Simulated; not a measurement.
An ordered 6-atom cell of B3SbP2 on the zincblende lattice (P3m1) at its r2SCAN geometry, run at 2 levels of theory. Non-magnetic throughout. Whether this structure exists isn't addressed.

The PBE+SOC input:
```yaml
crystal:
  lattice:
    - [3.3828501745, 0.0, 0.0]
    - [-1.6914250872, 2.9296341883, 0.0]
    - [0.0, 0.0, 8.3175233599]
  atoms:
    - { symbol: P, position: [0.0, 0.0, 0.0075184375] }
    - { symbol: P, position: [0.3333333333, 0.6666666667, 0.3200440529] }
    - { symbol: Sb, position: [0.6666666667, 0.3333333333, 0.6688781043] }
    - { symbol: B, position: [0.3333333333, 0.6666666667, 0.0836808184] }
    - { symbol: B, position: [0.6666666667, 0.3333333333, 0.3935696543] }
    - { symbol: B, position: [0.0, 0.0, 0.7763089326] }
kpoints:
  mp_grid: { grid: [12, 12, 4] }
  band_path:
    path:
      - [0.0, 0.0, 0.0]
      - [0.5, 0.0, 0.0]
      - [0.3333333333, 0.3333333333, 0.0]
      - [0.0, 0.0, 0.5]
      - [0.5, 0.0, 0.5]
      - [0.3333333333, 0.3333333333, 0.5]
      - [0.0, 0.414062, 0.184896]
    npoints: 1
hamiltonian:
  xc: pbe
scf:
  occupations: { method: fermi_dirac, width: 0.02 }
  n_extra_bands: 10
magnetization:
  noncollinear: true
  spin_orbit: true
output:
  forces: true
  stress: true
  eigenvalues: true
```

Main results, then, where recorded, the levels near the gap in eV from the Fermi energy (columns number the bands from 0), one row a point of the path (Γ, M, K, A, L, H, (0, 0.414, 0.185)):
```
Crystal: 6 atoms, lattice volume = 82.431 Å³
Symmetry: 6 space group operations + 6 with time reversal
Magnetic group: BNS 156.50 (UNI 1280)
```
```
Basis set: ecut = 420 eV, 1599 PW (Γ)
Bands: 44, of which v1, the nominal top of the filled ones, is band 34 counted from 1 (33 counted from 0)
k-points: 69 of 576 (time reversal used)
Free energy (F): -8466.077595 eV
Fermi energy:    10.739712 eV
--- Forces (eV/Å), atoms counted from 1 ---
  atom   1  P       0.00000      0.00000      0.06952
  atom   2  P       0.00000      0.00000      0.04254
  atom   3  Sb      0.00000      0.00000    -0.12045
  atom   4  B       0.00000      0.00000    -0.04207
  atom   5  B       0.00000      0.00000    -0.05208
  atom   6  B       0.00000      0.00000      0.10255
--- Stress (GPa, compression-positive) ---
        1.279747       0.000000       0.000000
        0.000000       1.279747       0.000000
        0.000000       0.000000       1.390205
  P = ⅓ Tr σ = 1.3166 GPa (13.166 kbar)
```
```tsv
band_26	band_27	band_28	band_29	band_30	band_31	band_32	band_33	band_34	band_35	band_36	band_37	band_38	band_39
-2.228	-2.228	-1.166	-1.166	-0.286	-0.286	-0.111	-0.111	1.401	1.401	1.952	1.952	2.133	2.133
-4.558	-4.558	-4.060	-4.060	-3.733	-3.733	-2.571	-2.571	0.196	0.196	0.481	0.481	1.714	1.714
-6.614	-6.428	-4.263	-4.202	-3.949	-3.855	-3.282	-3.273	1.295	1.327	1.334	1.345	1.654	1.671
-2.120	-2.120	-2.092	-2.092	-0.581	-0.581	-0.371	-0.371	1.395	1.395	1.972	1.972	2.678	2.678
-4.908	-4.908	-4.118	-4.118	-2.668	-2.668	-2.176	-2.176	0.384	0.384	1.147	1.147	2.207	2.207
-5.882	-5.612	-4.925	-4.869	-4.865	-4.848	-4.234	-4.233	2.893	2.947	3.118	3.121	3.316	3.316
-4.672	-4.669	-3.788	-3.787	-2.875	-2.857	-2.298	-2.298	0.118	0.123	0.870	0.876	1.657	1.661
```

PBE+SOC gives an indirect gap of 0.23 eV, from Γ to k = (0, 0.414, 0.185); the least direct gap is 1.51 eV at Γ.

Q: Another run on the same cell gave
```
Basis set: ecut = 500 eV, 2119 PW (Γ)
Bands: 22, of which v1, the nominal top of the filled ones, is band 17 counted from 1 (16 counted from 0)
k-points: 69 of 576 (time reversal used)
Free energy (F): -8487.507118 eV
Fermi energy:    10.561447 eV
--- Forces (eV/Å), atoms counted from 1 ---
  atom   1  P       0.00000      0.00000      0.00141
  atom   2  P       0.00000      0.00000      0.00027
  atom   3  Sb      0.00000      0.00000    -0.00111
  atom   4  B       0.00000      0.00000    -0.00023
  atom   5  B       0.00000      0.00000      0.00057
  atom   6  B       0.00000      0.00000    -0.00092
--- Stress (GPa, compression-positive) ---
       -0.004039       0.000000       0.000000
        0.000000      -0.004039       0.000000
        0.000000       0.000000       0.006004
  P = ⅓ Tr σ = -0.0007 GPa (-0.007 kbar)
```
```tsv
band_13	band_14	band_15	band_16	band_17	band_18	band_19
-2.197	-1.012	0.000	0.000	1.786	2.316	2.497
-4.616	-4.089	-3.762	-2.540	0.484	0.831	2.091
-6.631	-4.282	-3.929	-3.293	1.694	1.697	2.027
-2.037	-2.037	-0.295	-0.295	1.772	2.384	3.068
-5.000	-4.168	-2.616	-2.131	0.697	1.501	2.629
-5.820	-4.954	-4.928	-4.282	3.379	3.579	3.817
-4.745	-3.819	-2.823	-2.259	0.415	1.228	2.039
```
Which level of theory and mesh gave it?

A: It is r2SCAN, on 12×12×4; the blocks that differ from the first input, but for the band path:
```yaml
hamiltonian:
  xc: r2scan
scf:
  occupations: { method: fixed }
  n_extra_bands: 5
```
(magnetization left out)
With r2SCAN the valence top lies at Γ and the conduction bottom at k = (0, 0.414, 0.185), 0.41 eV higher; the smallest vertical gap, at Γ, is 1.79 eV. The mean stress is close to zero (0.00 GPa).

Totals of different functionals, or with and without spin-orbit coupling, can't be compared.

Only the levels marked +SOC include spin-orbit coupling.

Timing: 5 timed runs behind this (inputs of 6 atoms) took 5.7 to 31 s of wall time each (median 20 s), on 4 threads of Arm Neoverse V2. Of these: PBE band structure, 5.7 s; r2SCAN single point, 8.8 s; PBE relaxation, 22 s; r2SCAN relaxation, 31 s. Launch command: `dft run input.yaml --threads 4 --pin off --max-ram 6451MiB --backend cpu --events-out ev --progress --plain --runs-dir out`. This isn't a like-for-like benchmark. The hosts were shared with other jobs. The program was a development build.
